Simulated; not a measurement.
Relaxing rubidium (beta-Sn type)

Computed with DFT, BLYP, plane waves (420 eV) with PAW, scalar-relativistic. (PAW data from PBE, frozen cores regenerated.)

k-point mesh 8×8×5, Fermi-Dirac smearing 0.1 eV, no spin polarisation. Cell and atoms relax.

Starting structure:

```yaml
crystal:
  lattice:
    - [-4.3752418631, 4.3752418631, 2.3888820573]
    - [4.3752418631, -4.3752418631, 2.3888820573]
    - [4.3752418631, 4.3752418631, -2.3888820573]
  atoms:
    - { symbol: Rb, position: [0.0, 0.0, 0.0] }
    - { symbol: Rb, position: [0.75, 0.25, 0.5] }
hamiltonian:
  xc: blyp
  pseudopotentials:
    kind: paw
    paw:
      Rb: "pseudopotentials/Rb.paw"
basis:
  ecutwfc: 420
  fft_grid_basis: typed
kpoints:
  mp_grid: { grid: [8, 8, 5], shift: [0, 0, 0] }
magnetization:
  spin_polarized: false
scf:
  occupations: { method: fermi_dirac, width: 0.1 }
relax:
  max_steps: 60
  f_tol: 0.01
  cell: {}
```

Task: The pressure at the start is 0.3 GPa. By how much does the volume change?

Result: From 91.46 to 103.45 Å³ per atom, 13.1 %. The final cell has a = 4.797 Å, b = 12.966 Å, c = 7.064 Å, β = 109.66°.

The cell has left the beta-Sn structure type; it ends in C2/c.

Task: How much energy does the relaxation gain?

Result: 10.5 meV per atom.

The k-point mesh keeps fewer symmetry operations than the starting structure has, so the cell can leave it.

Cost: the BLYP relaxation behind this (2 atoms in its input) took 41 s on 2 threads (processor not recorded). The program was a development build.
